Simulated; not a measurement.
Theory: DFT PBE, scalar-relativistic, plane waves, PAW. All cells share a 420 eV cutoff and Γ-centred k meshes spaced at most about 0.3 Å⁻¹ (about 0.25 or finer for metals, 2π included). No spin polarisation in the final relaxations.

All energies are static (0 K, no zero-point motion).

Two forms of SrAl3 were relaxed alike.

A.

```xyz
4
Lattice="6.1492 0.0000 0.0000 -3.0746 5.3254 0.0000 0.0000 0.0000 2.9430" Properties=species:S:1:pos:R:3 pbc="T T T"
Sr    0.0000    0.0000    1.4715
Al    3.0746    0.0000    1.4715
Al   -1.5373    2.6627    1.4715
Al    1.5373    2.6627    1.4715
```

B.

```xyz
4
Lattice="4.4722 0.0000 0.0000 0.0000 4.4722 0.0000 0.0000 0.0000 4.4722" Properties=species:S:1:pos:R:3 pbc="T T T"
Sr    0.0000    0.0000    0.0000
Al    2.2361    2.2361    0.0000
Al    2.2361    0.0000    2.2361
Al    0.0000    2.2361    2.2361
```

Question: Which is lower in energy, and by how much?

Answer: B is lower, by 0.40 eV/atom. A has space group P6/mmm (No. 191), 24.1 Å³/atom and no gap on its mesh; B has the Cu3Au (L1_2) type, space group Pm-3m (No. 221), 22.4 Å³/atom and no gap. Counting all near atoms (those within 1.25 times the shortest distance at each site), A has Sr 8, Al 8 and B has Sr 12, Al 12. The denser one is the lower, and pressure would at first widen the difference. In A, around Sr lie 2 Sr at 2.94 Å and 6 Al at 3.07 Å; around Al lie 6 Al at 2.94–3.07 Å and 2 Sr at 3.07 Å. In B, Sr is surrounded by 12 Al at 3.16 Å; Al is surrounded by 4 Sr at 3.16 Å and 8 Al at 3.16 Å. Both come from invented guesses.

With atoms moved at random, Pm-3m came back. Other cells relaxed within their symmetry can be saddle points.

Cost: of two of the runs behind this (PBE cell relaxation; inputs of 4 atoms), the shorter needed 20 s of wall time and the longer 64 s, on one thread of Intel Xeon at 2.8 GHz (Skylake/Cascade Lake). Launch command: `dft run input.yaml --threads 1 --pin off --max-ram 2560MiB --backend cpu --events-out ev --progress --plain --runs-dir out`. The hosts were shared, and the program was a development build.
